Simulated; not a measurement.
Theory: DFT PBE, scalar-relativistic, plane waves, PAW. Settings: cutoff 420 eV, Γ-centred meshes spaced at most about 0.3 Å⁻¹, and about 0.25 Å⁻¹ or finer for metals (2π included), Gaussian smearing. No spin polarisation.

Temperature and zero-point effects are left out.

Question: Which of these relaxed structures of Al2B2As is the lowest in energy?
1.

```cif
data_structure
_symmetry_space_group_name_H-M 'Cmmm'
_symmetry_Int_Tables_number 65
_cell_length_a 2.9982
_cell_length_b 13.4176
_cell_length_c 3.1922
_cell_angle_alpha 90.000
_cell_angle_beta 90.000
_cell_angle_gamma 90.000
_cell_volume 128.42
loop_
_atom_site_label
_atom_site_type_symbol
_atom_site_symmetry_multiplicity
_atom_site_Wyckoff_symbol
_atom_site_fract_x
_atom_site_fract_y
_atom_site_fract_z
_atom_site_occupancy
Al1 Al 4 i 0.00000 0.64536 0.00000 1
B1 B 4 j 0.00000 0.77339 0.50000 1
As1 As 2 d 0.00000 0.00000 0.50000 1
```

2.

```cif
data_structure
_symmetry_space_group_name_H-M 'P4/mbm'
_symmetry_Int_Tables_number 127
_cell_length_a 7.1563
_cell_length_b 7.1563
_cell_length_c 2.9076
_cell_angle_alpha 90.000
_cell_angle_beta 90.000
_cell_angle_gamma 90.000
_cell_volume 148.91
loop_
_atom_site_label
_atom_site_type_symbol
_atom_site_symmetry_multiplicity
_atom_site_Wyckoff_symbol
_atom_site_fract_x
_atom_site_fract_y
_atom_site_fract_z
_atom_site_occupancy
Al1 Al 4 h 0.37249 0.87249 0.50000 1
B1 B 4 h 0.17107 0.67107 0.50000 1
As1 As 2 a 0.00000 0.00000 0.00000 1
```

3.

```cif
data_structure
_symmetry_space_group_name_H-M 'P4/mmm'
_symmetry_Int_Tables_number 123
_cell_length_a 2.7446
_cell_length_b 2.7446
_cell_length_c 9.1128
_cell_angle_alpha 90.000
_cell_angle_beta 90.000
_cell_angle_gamma 90.000
_cell_volume 68.64
loop_
_atom_site_label
_atom_site_type_symbol
_atom_site_symmetry_multiplicity
_atom_site_Wyckoff_symbol
_atom_site_fract_x
_atom_site_fract_y
_atom_site_fract_z
_atom_site_occupancy
Al1 Al 2 h 0.50000 0.50000 0.74082 1
B1 B 1 b 0.00000 0.00000 0.50000 1
B2 B 1 d 0.50000 0.50000 0.50000 1
As1 As 1 a 0.00000 0.00000 0.00000 1
```

4.

```cif
data_structure
_symmetry_space_group_name_H-M 'P4/mmm'
_symmetry_Int_Tables_number 123
_cell_length_a 3.5488
_cell_length_b 3.5488
_cell_length_c 5.7673
_cell_angle_alpha 90.000
_cell_angle_beta 90.000
_cell_angle_gamma 90.000
_cell_volume 72.63
loop_
_atom_site_label
_atom_site_type_symbol
_atom_site_symmetry_multiplicity
_atom_site_Wyckoff_symbol
_atom_site_fract_x
_atom_site_fract_y
_atom_site_fract_z
_atom_site_occupancy
Al1 Al 1 a 0.00000 0.00000 0.00000 1
Al2 Al 1 d 0.50000 0.50000 0.50000 1
B1 B 2 h 0.50000 0.50000 0.86703 1
As1 As 1 b 0.00000 0.00000 0.50000 1
```

5.

```cif
data_structure
_symmetry_space_group_name_H-M 'P6/mmm'
_symmetry_Int_Tables_number 191
_cell_length_a 2.7587
_cell_length_b 2.7587
_cell_length_c 11.4567
_cell_angle_alpha 90.000
_cell_angle_beta 90.000
_cell_angle_gamma 120.000
_cell_volume 75.51
loop_
_atom_site_label
_atom_site_type_symbol
_atom_site_symmetry_multiplicity
_atom_site_Wyckoff_symbol
_atom_site_fract_x
_atom_site_fract_y
_atom_site_fract_z
_atom_site_occupancy
Al1 Al 2 e 0.00000 0.00000 0.24119 1
B1 B 2 e 0.00000 0.00000 0.57002 1
As1 As 1 a 0.00000 0.00000 0.00000 1
```

Answer: 1. The next of these, cell 4, lies 268 meV/atom higher. Forms: cell 1 Cmmm; cell 4 P4/mmm; cell 3 P4/mmm; cell 5 P6/mmm; cell 2 P4/mbm. Counting As or B atoms around Al (for each partner element, those within 1.25 times its shortest distance or 1.15 times the sum of covalent radii, where it is the nearest in units of that sum or under 1.3; a plus sign parts groups by distance over the sum of covalent radii; the shortest distance is added where it exceeds 1.18 times the sum of covalent radii; a slash parts the counts of unlike sites): cell 1 has Al 10; cell 4 has Al 6/10 from 2.6 Å; cell 3 has Al 1+4; cell 5 has Al 2; cell 2 has Al 3. Cell 1 holds B–B chains (shortest 1.63 Å); cell 4 holds B–B pairs (shortest 1.53 Å); cell 3 holds B–B nets (shortest 1.94 Å); cell 5 holds B–B pairs (shortest 1.60 Å) (bonds between like non-metal atoms; other contacts aren't counted). All come from invented guesses. Even the lowest of the cells shown lies +0.25 eV/atom against the elements.

No dispersion correction is applied, so the spacing and binding between layers, chains or molecules are poorly described (P4/mmm at 13.7 Å³/atom), and this can change margins and order among such cells. Cells relaxed within their symmetry can be saddle points. Some candidate types were left out of the draw beforehand, so a known form may be missing.
